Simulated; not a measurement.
HfSiO: clamped-ion elastic tensor

These are results of DFT PBE+D3(BJ), scalar-relativistic, plane waves, PAW, not measurements. Plane waves to 420 eV; Γ-centred k mesh 12×12×6; Fermi-Dirac smearing of 0.15 eV. No spin polarisation.

The cell, relaxed at this level:
```
Hf Si O
1.0
     3.27645    0.00000    0.00000
     0.00000    3.27645    0.00000
     0.00000    0.00000    7.19933
Hf Si O
2 2 2
Direct
  0.00000 0.50000 0.30659
  0.50000 0.00000 0.69341
  0.00000 0.00000 0.00000
  0.50000 0.50000 0.00000
  0.00000 0.50000 0.60953
  0.50000 0.00000 0.39047
```

The cell was built by swapping an element in a database structure (itself possibly hypothetical) and relaxing; it need not be the stable form of this composition. In a metal, frequencies and elastic constants depend on the k mesh and the smearing, soft modes and shear constants most. Spin–orbit coupling is left out, which matters for heavy elements. A semilocal functional can close a gap that the real compound has.

Task: Give the clamped-ion elastic constants (GPa, Voigt order xx yy zz yz xz xy, on the axes of the cell above).

Result:
C11 = 325.9, C12 = 115.9, C13 = 93.3, C22 = 325.9, C23 = 93.3, C33 = 470.8, C44 = 130.8, C55 = 130.8, C66 = 125.5 GPa; the others vanish.

Task: And the moduli of a polycrystal (Hill averages)?

Result: B = 190 GPa, G = 130 GPa, E = 319 GPa, ν = 0.22.

Cost: 1 run of about 15 core-minutes, on Intel Xeon Processor @ 2.50GHz (Skylake/Cascade Lake) (shared hosts).